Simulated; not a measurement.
# Ta2MnSb2O: competing structures

Computed with an electronic-structure code, DFT PBE, scalar-relativistic, plane waves, PAW. Settings: cutoff 420 eV, Γ-centred meshes spaced at most about 0.3 Å⁻¹, and about 0.25 Å⁻¹ or finer for metals (2π included), Gaussian smearing. Spin is collinear in cells that carry moments; the others ran without spin or lost their moments.

Formation energies are uncorrected and refer to the elements' standard structures at the same level (O₂ as a molecule).

These are static total energies at zero pressure. The comparison covers the computed candidates alone. Spin–orbit coupling, which can matter for Sb and Ta, is left out. No Hubbard U is applied to the 3d shell of Mn. Another magnetic order may lie lower.

Invented guesses were relaxed alike, and ends that match in structure, energy and magnetic state were merged. ΔE counts from the first row. Coordination counts Mn, Sb or Ta atoms around O (for each partner element, those within 1.25 times its shortest distance or 1.15 times the sum of covalent radii, where it is the nearest in units of that sum or under 1.3).

```
#                                  reached from  type and space group  atoms  Å³/atom  coordination  ΔE (meV/atom)  gap on mesh (eV)           moments
1                                   random cell         P4mm (No. 99)      6     18.2           O 5              0              0.00              none
2                                   random cell        R-3m (No. 166)      6     21.6           O 2             14              0.00  parallel, 3.5 μB
3                       BaTi2Sb2O type (P4/mmm)      P4/mmm (No. 123)      6     22.0           O 4             61              0.00  parallel, 4.7 μB
4  Ta/Mn ordered on a cell of SrO and Sb/O on O       P-3m1 (No. 164)      6     18.0           O 6             90              0.00  parallel, 3.5 μB
5  Ta/Mn ordered on a cell of NbS and Sb/O on S       P-6m2 (No. 187)      6     16.6           O 6            144              0.00  parallel, 2.1 μB
```

The lowest: Space group P4mm (No. 99), tetragonal, a = 4.267 Å, c = 6.007 Å. Around Ta lie 2 O at 2.16 Å, 2 Mn at 2.69 Å, 1 Sb at 2.91 Å, 4 Ta at 3.02 Å and 1 Sb at 3.10 Å; around Mn lie 1 O at 1.94 Å, 4 Sb at 2.59 Å and 4 Ta at 2.69 Å; Sb is surrounded by 2 Mn at 2.59 Å, 1 Ta at 2.91 Å, 4 Sb at 3.02 Å, 1 Ta at 3.10 Å and 2 O at 3.36 Å; O has 1 Mn at 1.94 Å, 4 Ta at 2.16 Å and 4 Sb at 3.36 Å. Its energy over the elements is −0.25 eV/atom. It lies below the elements, which doesn't yet make it stable against other compounds or structures. An observed structure of this formula, if there is one, may be missing.

```
Ta Mn Sb O
1.0
     4.26673    0.00000    0.00000
     0.00000    4.26673    0.00000
     0.00000    0.00000    6.00691
Ta Mn Sb O
2 1 2 1
Direct
  0.50000 0.00000 0.03707
  0.00000 0.50000 0.03707
  0.00000 0.00000 0.76468
  0.50000 0.00000 0.52095
  0.00000 0.50000 0.52095
  0.00000 0.00000 0.08780
```

The second: Space group R-3m (No. 166), trigonal, a = 4.747 Å, c = 19.956 Å. Ta has 1 O at 1.93 Å, 3 Sb at 2.75 Å, 1 Sb at 2.95 Å and 3 Mn at 3.08 Å; Mn has 6 Ta at 3.08 Å and 6 Sb at 3.15 Å; Sb has 3 Ta at 2.75 Å, 1 Ta at 2.95 Å, 3 Mn at 3.15 Å and 3 O at 3.26 Å; around O lie 2 Ta at 1.93 Å and 6 Sb at 3.26 Å. Counting Mn, Sb or Ta atoms around O, the first has O 5 and the second has O 2. The first holds Sb–Sb nets (shortest 3.02 Å); in the second the shortest Sb–Sb distance is 4.14 Å. Cells relaxed within their symmetry can be saddle points. Some types were kept out of the candidates beforehand, so the set may lack a known form.
